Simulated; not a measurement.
The system is EuBr2.

```
Eu Br
1.0
     4.08486    0.00000    0.00000
     0.00000    4.08486    0.00000
     0.00000    0.00000    9.99787
Eu Br
2 4
Direct
  0.00000 0.00000 0.00000
  0.50000 0.50000 0.50000
  0.00000 0.00000 0.33530
  0.50000 0.50000 0.83530
  0.00000 0.00000 0.66470
  0.50000 0.50000 0.16470
```

The cell comes from a database or a generator and needn't be the stable form of this composition.

The cell isn't the ideal one: another cell of the same crystal, with 6 atoms.

Base run:

- Program: an electronic-structure code
- Functional: PBEsol
- Potentials or basis: built-in PAW
- Cutoff: 420 eV
- Density cutoff: 1680 eV
- k mesh: 5 × 5 × 2
- Occupations: gaussian, width 0.05 eV
- Spin: collinear spin, antiferromagnetic start
- Starting moments: [7.0, -7.0, 0.0, 0.0, 0.0, 0.0] μB
- Hubbard terms: Eu f U = 6 eV

Its results: band gap on the k mesh 1.95 eV; pressure -1.3 GPa; net moment 0.00 μB per cell; site moments Eu +6.95, -6.95; Br +0.02, -0.02 μB; largest force 0.647 eV/Å.

Question: The run is repeated on the same cell with these changes: functional from PBEsol to PBE; hubbard terms from Eu f U = 6 eV to Eu f U = 3 eV. What comes out?

Answer: Band gap on the k mesh 1.35 eV; pressure 1.3 GPa; net moment 0.00 μB per cell; site moments Eu +6.94, -6.94; Br +0.02, -0.02 μB; largest force 0.670 eV/Å.

Several settings changed at once, so the effect can't be laid on one alone.

Caveats: the magnetic or orbital state may not be the lowest; odd divisions of the mesh miss points on the zone boundary, where band edges often lie, so the gap on the mesh can be too wide; spin-orbit coupling is left out, which moves the levels of the heavy elements; the PAW data sets come from PBE, with cores solved anew for the run's functional, which leaves a small shift of forces and pressure (some runs).

A k mesh can miss the band edges.

Not every run made on this cell is shown here.

Wall times with 6 atoms in the input: PBEsol+U single point, 45 s; PBE+U single point, 49 s. They ran on one thread of Intel Xeon at 2.3 GHz. Launch command: `dft run input.yaml --threads 1 --pin off --max-ram 3584MiB --backend cpu --events-out ev --progress --plain --runs-dir out`. Each time covers all that its run computed. The hosts were shared, and the program was a development build.
